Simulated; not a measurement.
Level of theory: DFT PBE, scalar-relativistic, plane waves, PAW. All cells share a 420 eV cutoff and Γ-centred k meshes spaced at most about 0.3 Å⁻¹ (about 0.25 or finer for metals, 2π included). No spin polarisation.

Temperature and zero-point effects are left out.

Two forms of La₃LuO₂ were relaxed alike.

A.

```
La Lu O
1.0
    -3.53900    3.53900    4.24918
     3.53900   -3.53900    4.24918
     3.53900    3.53900   -4.24918
La Lu O
3 1 2
Direct
  0.50000 0.00000 0.50000
  0.00000 0.50000 0.50000
  0.00000 0.00000 0.00000
  0.50000 0.50000 0.00000
  0.25745 0.25745 0.00000
  0.74255 0.74255 0.00000
```

B.

```
La Lu O
1.0
    -3.64062    3.64062    4.34197
     3.64062   -3.64062    4.34197
     3.64062    3.64062   -4.34197
La Lu O
3 1 2
Direct
  0.50000 0.00000 0.50000
  0.00000 0.50000 0.50000
  0.00000 0.00000 0.00000
  0.50000 0.50000 0.00000
  0.75000 0.25000 0.50000
  0.25000 0.75000 0.50000
```

**Question.** Which placement of the atoms is lower in energy, and by how much?

**Answer.** A is lower, by 72 meV/atom. The two share one framework of sites and differ in which element sits where. A has space group I4/mmm (No. 139), 35.5 Å³/atom and no gap on its mesh; B has space group I4/mmm (No. 139), 38.4 Å³/atom and no gap. Counting O atoms around La and Lu (those within 1.25 times the shortest such distance or 1.15 times the sum of covalent radii, 1.27 where that leaves under three; the shortest distance is added where it exceeds 1.18 times the sum of covalent radii; a slash parts the counts of unlike sites), A has La 2/8 from 4.1 Å, Lu 2 and B has La 2/8 from 4.2 Å, Lu 8 from 4.2 Å. The denser one is the lower, and pressure would at first widen the difference. In A, around La on a site of symmetry mmm lie 2 La at 3.54 Å, 2 Lu at 3.54 Å, 8 O at 4.10–4.16 Å and 2 La at 4.25 Å; around Lu lie 2 O at 2.06 Å, 4 La at 3.54 Å and 2 La at 4.25 Å; O is surrounded by 1 Lu at 2.06 Å, 1 La at 2.19 Å, 8 La at 4.10–4.16 Å and 1 O at 4.12 Å; 1 more site not described. In B, around La on a site of symmetry mmm lie 2 O at 2.17 Å, 2 La at 3.64 Å, 2 Lu at 3.64 Å and 2 La at 4.34 Å; Lu is surrounded by 4 La at 3.64 Å, 8 O at 4.24 Å and 2 La at 4.34 Å; O has 2 La at 2.17 Å, 4 La at 4.24 Å and 4 Lu at 4.24 Å; 1 more site not described. Both come from invented guesses. The lowest form computed isn't among them: it has space group P-3m1 (No. 164), 23.8 Å³/atom and lies 1.05 eV/atom below the best shown.
